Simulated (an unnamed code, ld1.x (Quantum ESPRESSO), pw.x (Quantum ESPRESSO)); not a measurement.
From atom to crystal: TM potential for Si (Z = 14)

ld1.x (Quantum ESPRESSO) 7.5 input, shortened:

```
&input
   title='Si', zed=14., rel=1, dft='PBE', iswitch=3,
   config='[Ne] 3s2 3p2 3d-2'
 /
 &inputp
   pseudotype=2, tm=.true., lloc=2,
   nlcc=.true., rcore=1.55
 /
3
3S  1  0   2.00   0.00  1.80  1.80  0.0
3P  2  1   2.00   0.00  1.90  1.90  0.0
3D  3  2  -2.00   0.20  1.50  1.50  0.0
 &test
   configts(1)='3s2 3p2'
 /
```

Crystal test: fcc Si in pw.x 7.5, no spin, 15³ k-points, Fermi–Dirac smearing 0.01 Ry, cutoffs 50/200 Ry. The reference is all-electron LAPW (unnamed code) with the same functional, mesh and smearing; V0 and B0 come from Birch–Murnaghan fits to the pressures at five volumes. Errors are pseudo minus all-electron; Δ is the rms difference of the E(V) curves that follow from these fits, minima aligned, over ±6 % about the mean V0. Mesh and smearing are coarse, so the numbers serve the comparison and aren't converged zero-temperature values; the lattice is a test structure that the element need not adopt.

All-electron: a0 = 3.869 Å (V0 = 14.48 Å³/atom), B0 = 82.7 GPa.

Problem. How far does the potential miss the all-electron equation of state?

Solution. mean pressure error (GPa): -0.86; a0 (Å): 3.856; a0 error (%): -0.34; B0 error (%): +1.9; Δ (meV/atom): 2.7. The logarithmic derivative shows an extra or strongly shifted pseudo pole above the reference energy (s near 0.70 Ry).

| V (Å³/atom) | P all-electron (GPa) | P pseudo (GPa) |
| --- | --- | --- |
| 13.704 | 5.12 | 4.15 |
| 14.064 | 2.56 | 1.65 |
| 14.425 | 0.32 | -0.54 |
| 14.786 | -1.65 | -2.46 |
| 15.146 | -3.38 | -4.15 |

Problem. At the middle volume, how do free energy and pressure move when the wave cutoff is lowered (ecutrho kept at four times it)?

Solution.

```csv
cutoff (Ry),shift of F (meV/atom),shift of P (GPa)
22,+71.7,+0.16
30,+37.2,-0.69
40,+5.4,-0.23
```

The run at the middle volume (120 k-points, 6 iterations) took about 6.8 s on one core of a shared host (Neoverse-V1, 32 threads, 247 GiB, load 17).
